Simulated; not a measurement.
**Charge transition levels of Si started on a Li site in rocksalt LiF**

Supercell of 64 atoms (a = 8.015 Å, b = 8.015 Å, c = 8.015 Å, α = 90.00°, β = 90.00°, γ = 90.00°), the single k point (¼, ¼, ¼) without its symmetry partners, the program with PAW and plane waves, without spin–orbit coupling. Each charge state was relaxed with PBEsol; other functionals are single points on PBEsol atoms; where several starts ran, each row takes the lowest. The valence top and gap of the host come from its small cell on a dense mesh, with the band extrema sought between the mesh points, lined up by the mean potential. Energies hold the monopole and alignment terms (assumed dielectric constant 9.0) and put the Fermi level at the host's valence top.

PBEsol (host gap 9.05 eV):

```
charge  energy less that of q = +3 (eV)  moment (μB)  nearest atoms to the placed atom or the middle of the vacant sites (Å)
    +3                            0.000  0 (no spin)                          F 1.71, F 1.71, F 1.71, F 1.71, F 1.71, F 1.71
    +2                            5.403          1.0                          F 1.76, F 1.76, F 1.77, F 2.03, F 2.05, F 2.05
    +1                            9.206  0 (no spin)                          F 1.90, F 1.90, F 1.90, F 2.29, F 2.30, F 2.30
     0                           16.105          1.0                         F 2.02, F 2.02, F 2.05, F 2.31, Li 2.55, F 2.59
    −1                           23.413  0 (no spin)                       F 2.06, F 2.07, F 2.09, Li 2.51, Li 2.51, Li 2.53
```

Where do the PBEsol transition levels lie? A level (q/q′) is [E(q′) − E(q)]/(q − q′).

Among the charges computed, from the valence top: (+3/+1) at 4.60 eV; (+1/0) at 6.90 eV; (0/−1) at 7.31 eV. The state +2 is never the lowest among those computed.

With a host gap of 11.54 eV, estimate where HSE06 puts the levels of the charges +3, +2, +1, 0, −1.

Among the charges computed, from the valence top: (+3/+1) at 6.43 eV; (+1/0) at 8.41 eV; (0/−1) at 8.87 eV. The state +2 is never the lowest among those computed.

HSE06 (host gap 11.54 eV):

| charge | energy less that of q = +3 (eV) | moment (μB) | nearest atoms to the placed atom or the middle of the vacant sites (Å) |
| --- | --- | --- | --- |
| +3 | 0.000 | 0 (no spin) | F 1.71, F 1.71, F 1.71, F 1.71, F 1.71, F 1.71 |
| +2 | 7.368 | 1.0 | F 1.76, F 1.76, F 1.77, F 2.03, F 2.05, F 2.05 |
| +1 | 12.857 | 0 (no spin) | F 1.90, F 1.90, F 1.90, F 2.29, F 2.30, F 2.30 |
| 0 | 21.265 | 1.0 | F 2.02, F 2.02, F 2.05, F 2.31, Li 2.55, F 2.59 |
| −1 | 30.137 | 0 (no spin) | F 2.06, F 2.07, F 2.09, Li 2.51, Li 2.51, Li 2.53 |

By HSE06 the formation energies against the elements at the valence top are -12.41 eV (q = +3), -5.05 eV (q = +2), 0.44 eV (q = +1), 8.85 eV (q = 0), 17.72 eV (q = −1). Which of these states is stable with the Fermi level 2.88 eV above the valence top?

E(q) + q·E_F gives -3.77 eV (q = +3), 0.71 eV (q = +2), 3.32 eV (q = +1), 8.85 eV (q = 0), 14.84 eV (q = −1), so q = +3 (charges beyond the list could lie lower).

Each state relaxed from few starts and may have missed a lower structure; the structure can change with the charge, also beyond the atoms listed.

The alignment term reaches 0.73 eV here, and the levels are uncertain by a good part of that.

Silicon on the Li site behaves mainly as a two-electron donor, passing from Si(IV) at +3 directly to Si(II) at +1, with the (+3/+1) level near mid-gap in both functionals. The intermediate Si(III) has a single 3s electron and is unstable to disproportionation. The lattice relaxation that accompanies the filling of 3s presumably outweighs the repulsion between the two paired electrons, giving negative-U behaviour. The structures fit this picture: six equal Si–F distances of 1.71 Å at +3 give way to three nearer and three farther fluorines at +1, which suggests a stereochemically active lone pair.

Further electrons must enter Si 3p-derived states, probably mixed with neighbouring Li orbitals, so the next two levels lie high in the gap. HSE06 moves all levels up from the valence top, probably largely because it lowers the F 2p band, but keeps their order. The narrow neutral window is less secure: at −1, formally Si(0) with two 3p electrons, a triplet could lie below the spinless solution and shrink or remove it.

Wall time of the runs: PBEsol single point (6 runs), 0.3 to 11 s each on 7 to 8 threads, plus one NVIDIA GB300 GPU for 2 of the runs; PBEsol relaxation (5 runs, 64 atoms), 19 s to 2.4 min each on 7 threads; HSE06 single point (11 runs), 4.6 s to 3 min each on 2 to 8 threads, plus one NVIDIA GB300 GPU for one of the runs. They ran on 2 to 8 threads of Arm Neoverse V2 (where recorded), plus one NVIDIA GB300 GPU for 3 of the runs. Launch command of the longest: `dft run in.yaml --threads 7 --pin off --max-ram 13300MiB --runs-dir r --events-out ev --progress --plain`. Each time covers all that its run computed. Some machines were shared with other jobs. The program was a development build.
